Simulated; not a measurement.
These are results of an electronic-structure code, DFT PBE, scalar-relativistic, plane waves, PAW, not measurements. All cells share a 420 eV cutoff and Γ-centred k meshes spaced at most about 0.3 Å⁻¹ (about 0.25 or finer for metals, 2π included). Collinear spin in cells that started with moments and kept them past the coarse steps, no spin elsewhere.

Temperature and zero-point effects are left out. All come from trial cells, and lower structures may exist.

**Question.** Order these relaxed structures of NiGe3 by energy, lowest first, with the energy over the lowest of them.
A.

Space group Fm-3m (No. 225). a = 6.415 Å, b = 6.415 Å, c = 6.415 Å, α = 90.00°, β = 90.00°, γ = 90.00°
```csv
atom,site,symmetry,x,y,z
Ni,4a,m-3m,0.0000,0.0000,0.0000
Ge,8c,-43m,0.2500,0.7500,0.7500
Ge,4b,m-3m,0.5000,0.0000,0.0000
```

B.

Space group P4/mmm (No. 123). a = 4.085 Å, b = 4.085 Å, c = 3.937 Å, α = 90.00°, β = 90.00°, γ = 90.00°
```
atom  site  symmetry       x       y       z
  Ni    1a     4/mmm  0.0000  0.0000  0.0000
  Ge    2e      mmm. 0.0000  0.5000  0.5000
  Ge    1c     4/mmm  0.5000  0.5000  0.0000
```

C.

Space group Pm-3m (No. 221). a = 4.607 Å, b = 4.607 Å, c = 4.607 Å, α = 90.00°, β = 90.00°, γ = 90.00°
```tsv
atom	site	symmetry	x	y	z
Ni	1a	m-3m	0.0000	0.0000	0.0000
Ge	3d	4/mm.m	0.0000	0.5000	0.0000
```

**Answer.** B (0 meV/atom), A (13 meV/atom), C (175 meV/atom). Forms: B Ni and Ge ordered on fcc sites, P4/mmm; A BiF3 (D0_3) type, Fm-3m; C ReO3 type, Pm-3m. Counting Ge atoms around Ni (those within 1.25 times the shortest such distance or 1.15 times the sum of covalent radii, 1.27 where that leaves under three; a plus sign parts nearer from farther groups): B has Ni 12; A has Ni 8+6; C has Ni 6. Even the lowest lies +0.27 eV/atom against the elements.

The k mesh leaves some 4 meV/atom of noise in the energy of each metallic cell. Trial moments died out on the coarse mesh in Fm-3m and Pm-3m; another magnetic start might hold. Cells relaxed within their symmetry can be saddle points. Some structure types and database cells were kept out of the candidates from the start, so a known form may be missing.

Wall-clock times with 4 atoms in the input, where recorded: PBE single point (2 runs), 7 to 7.2 s each; PBE cell relaxation (3 runs), 47 s to 11 min each. They ran on one thread of Arm Neoverse V1. Launch command: `dft run input.yaml --threads 1 --pin off --max-ram 2560MiB --backend cpu --events-out ev --progress --plain --runs-dir out`. This isn't a like-for-like benchmark. The hosts were shared with other jobs. The program was a development build.
